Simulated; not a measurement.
Computed with DFT PBE, scalar-relativistic, plane waves, PAW. All cells share a 420 eV cutoff and Γ-centred k meshes spaced at most about 0.3 Å⁻¹ (about 0.25 or finer for metals, 2π included). No spin polarisation.

These are static total energies at zero pressure.

Problem. Which of these relaxed structures of SiPbS3 is the lowest in energy?
A.

```
Si Pb S
1.0
     4.65143    0.00000    0.00000
     0.00000    4.65143    0.00000
     0.00000    0.00000    4.65143
Si Pb S
1 1 3
Direct
  0.00000 0.00000 0.00000
  0.50000 0.50000 0.50000
  0.00000 0.00000 0.50000
  0.50000 0.00000 0.00000
  0.00000 0.50000 0.00000
```

B.

```
Si Pb S
1.0
     3.62622    2.09360    4.57877
    -3.62622    2.09360    4.57877
     0.00000   -4.18720    4.57877
Si Pb S
1 1 3
Cartesian
  0.0000 0.0000 2.9677
  0.0000 0.0000 6.1579
  1.8762 1.0832 7.9174
  -1.8762 1.0832 7.9174
  0.0000 -2.1664 7.9174
```

C.

```
Si Pb S
1.0
     3.51655    0.00000    0.00000
     0.00000    3.51655    0.00000
     0.00000    0.00000   10.03059
Si Pb S
1 1 3
Direct
  0.50000 0.50000 0.50000
  0.00000 0.00000 0.00000
  0.00000 0.00000 0.72272
  0.00000 0.00000 0.27728
  0.00000 0.00000 0.50000
```

Solution. B. The next of these, A, lies 100 meV/atom higher. Forms: B R3m; A cubic perovskite type, Pm-3m; C P4/mmm. Counting S atoms around Pb and Si (those within 1.25 times the shortest such distance or 1.15 times the sum of covalent radii; a plus sign parts nearer from farther groups; the shortest distance is added where it exceeds 1.18 times the sum of covalent radii): B has Si 3, Pb 3+3; A has Si 6, Pb 12 from 3.3 Å; C has Si 4, Pb 2. C holds S–S units of three or more atoms (shortest 2.23 Å) (bonds between like non-metal atoms; other contacts aren't counted). All come from invented guesses.

These runs have no spin–orbit coupling, which can matter for Pb. Cells relaxed within their symmetry can be saddle points. Some structure types and database cells were kept out of the candidates from the start, so a known form may be missing.
